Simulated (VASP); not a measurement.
# GaSb: core levels, initial state

GaSb, F-43m (no. 216), 2 atoms in the cell. PBE, core levels, initial state; PAW potentials Sb, Ga_d (PBE set).

## Input

INCAR:
```
  GGA = PE
  PREC = Accurate
  ENCUT = 450
  EDIFF = 1E-7
  LREAL = F
  LASPH = T
  ALGO = Normal
  NELM = 120
  LWAVE = F
  LCHARG = F
  ISMEAR = 0
  SIGMA = 0.02
  KPAR = 2
  ICORELEVEL = 1
```

KPOINTS:
```
k-points
0
Gamma
  4 4 4
```

POSCAR:
```
GaSb
1.0
    0.0000000000      3.0590000000      3.0590000000
    3.0590000000      0.0000000000      3.0590000000
    3.0590000000      3.0590000000      0.0000000000
Sb Ga
1 1
Direct
    0.7500000000      0.7500000000      0.7500000000
    0.0000000000      0.0000000000      0.0000000000
```

Commands:
```
cat potpaw_PBE.64/Sb/POTCAR potpaw_PBE.64/Ga_d/POTCAR > POTCAR
mpirun -np 2 vasp_std > vasp.out
```

## Result

Core levels:

| Atoms | Below the reference (eV) | Shift (eV) |
|---|---|---|
| Sb1 | 510.49 | 0.00 |
| Ga1 | 1094.53 | 0.00 |

Levels are counted from the Fermi level; shells: Sb 3d, Ga 2p.

Limits: Levels are depths of Sb 3d, Ga 2p below the Fermi level.

VASP 6.6.1 took 3.8 s on 2 cores (Intel Xeon 6975P-C (Granite Rapids)), a shared host.
